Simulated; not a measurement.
A 12-atom cell of ZrO2 built on polar orthorhombic HfO2 (relaxed group Pca2_1) was relaxed with 3 functionals in a PAW code, cell and atoms free, the symmetry of the start kept (meshes: PBE 6×6×6, r2SCAN 4×4×4, PBEsol 4×4×4). Note: simulated data, non-magnetic, for a generated structure that need not be the stable one.

The r2SCAN result:
```
Zr O
1.0
     5.28662    0.00000    0.00000
     0.00000    5.07264    0.00000
     0.00000    0.00000    5.09807
Zr O
4 8
Direct
  0.03056 0.26647 0.24088
  0.46944 0.26647 0.74088
  0.53056 0.73353 0.24088
  0.96944 0.73353 0.74088
  0.36590 0.06779 0.38248
  0.13410 0.06779 0.88248
  0.72944 0.46363 0.48964
  0.77056 0.46363 0.98964
  0.27056 0.53637 0.98964
  0.22944 0.53637 0.48964
  0.86590 0.93221 0.38248
  0.63410 0.93221 0.88248
```

Space group Pca2_1 (No. 29), orthorhombic; a = 5.287 Å, b = 5.073 Å, c = 5.098 Å in the conventional setting, 11.39 Å³ an atom. Around Zr lie 7 O at 2.04–2.27 Å; around O lie 3 Zr at 2.04–2.16 Å; around O lie 4 Zr at 2.13–2.27 Å.

(1) Order the functionals by the relaxed volume, smallest first.
A. PBE
B. r2SCAN
C. PBEsol

(2) How does the cell change with PBE?

(3) What lattice does PBEsol give?

(4) Held at the r2SCAN cell, what mean stress does PBE find, and does its sign point to its own minimum?

Answers

(1) C (11.22 Å³/atom), B (11.39 Å³/atom), A (11.60 Å³/atom).

(2) a = 5.324 Å, b = 5.098 Å, c = 5.128 Å; the volume differs by +1.8 % from r2SCAN's. Zr is surrounded by 7 O at 2.04–2.30 Å; O is surrounded by 3 Zr at 2.04–2.18 Å; O is surrounded by 4 Zr at 2.14–2.30 Å.

(3) a = 5.257 Å, b = 5.050 Å, c = 5.070 Å; the volume differs by -1.5 % from r2SCAN's. Zr has 7 O at 2.03–2.25 Å; O has 3 Zr at 2.03–2.15 Å; O has 4 Zr at 2.13–2.25 Å.

(4) Yes. PBE +3.70 GPa, and its relaxed volume is +1.8 % from r2SCAN's. Compression counts positive, so a positive stress asks for a larger cell.

Wall-clock times with 12 atoms in the input: PBE band structure, 8.8 s; r2SCAN relaxation, 21 s; PBEsol relaxation, 27 s; PBE relaxation, 55 s. They ran on one NVIDIA H100 GPU, with 2 threads of AMD EPYC 7R13 (Zen 3). This isn't a like-for-like benchmark. The hosts were shared with other jobs. The program was a development build.
